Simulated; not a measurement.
# ²⁷Al nuclear quadrupole resonance in Al₅HO₈

Cell: an entry of the Crystallography Open Database (COD; perhaps a calculated or model structure), its atoms then relaxed with PBE in this cell.

```xyz
28
Lattice="5.6153 0.0000 0.0000 -2.8077 4.8630 0.0000 0.0000 0.0000 8.8241" Properties=species:S:1:pos:R:3 pbc="T T T"
Al    1.3961    0.8060    1.2535
Al    1.4116    4.0570    5.6655
Al    4.2192    0.8060    1.2535
Al   -1.4116    4.0570    5.6655
Al    0.0000    3.2420    3.0745
Al    2.8077    1.6210    7.4866
Al    2.8077    1.6210    4.0640
Al    0.0000    3.2420    8.4760
Al    2.8077    3.2509    1.2535
Al    0.0000    1.6121    5.6655
H     0.0000    0.0000    8.0352
H     0.0000    0.0000    3.6232
O    -1.4110    4.0567    2.1618
O     4.2187    0.8064    6.5739
O     1.4110    4.0567    2.1618
O     1.3966    0.8064    6.5739
O    -1.2814    2.5022    4.4690
O     4.0891    2.3608    0.0569
O     1.2814    2.5022    4.4690
O     1.5263    2.3608    0.0569
O     0.0000    0.0000    4.6114
O     0.0000    0.0000    0.1994
O     2.8077    1.6210    2.2363
O     0.0000    3.2420    6.6484
O     0.0000    1.6127    2.1618
O     2.8077    3.2503    6.5739
O     2.8077    0.1414    0.0569
O     0.0000    4.7216    4.4690
```

Atom numbers follow the list; atoms alike are taken as one site, whose name carries the number of the first.

The numbers come from a DFT calculation (PBE, plane waves and PAW, scalar-relativistic, 420 eV cutoff, Γ-centred 4×4×2 k-points, fixed occupations).

²⁷Al: I = 5/2, Q = 146.6 mb (year-2017 value). Static lattice, zero field.

Sites with a gradient: Al1 (atoms 1, 2, 3, 4, 9, 10; 6 O at 1.85–1.97 Å); Al5 (atoms 5, 6; 6 O at 1.87–2.03 Å); Al7 (atoms 7, 8; 4 O at 1.81–1.83 Å; also 3 O at 2.99 Å).

(1) The simulated spectrum has lines at 0.310, 0.621, 1.00, 1.07, 1.34, 2.00, 2.40 MHz. Sort them into the sets that belong together, and say which site each set most likely comes from.

## Answers

(1) For I = 5/2 and η = 0 the lines are 3|C_Q|/20 and twice that; η pulls their ratio below 2. At large η the states mix, and weaker lines appear at sums of the main ones; lines under 5 % of the strongest are left out. Al1: 1.07, 1.34, 2.40 MHz (|C_Q| = 4.84 MHz, η = 0.73). Al5: 0.310, 0.621 MHz (|C_Q| = 2.07 MHz, η = 0.00). Al7: 1.00, 2.00 MHz (|C_Q| = 6.68 MHz, η = 0.00).

The sites follow from the calculation. An axis of threefold or higher order runs through Al5 and Al7, so V_zz lies along it and η is zero. Like point charges on the first shell alone (each adding as 1/d³) would give another order (Al5 < Al7 < Al1): the covalent part of each bond and the atoms beyond the first shell count as well.

Cost: the run behind this (28 atoms in its input) needed 3.3 min on one thread of Arm Neoverse V1. Launch command: `dft run input.yaml --threads 1 --pin off --max-ram 3072MiB --backend cpu --events-out ev --progress --plain --runs-dir out`. The host was shared, so the time is rough. The program was a development build.
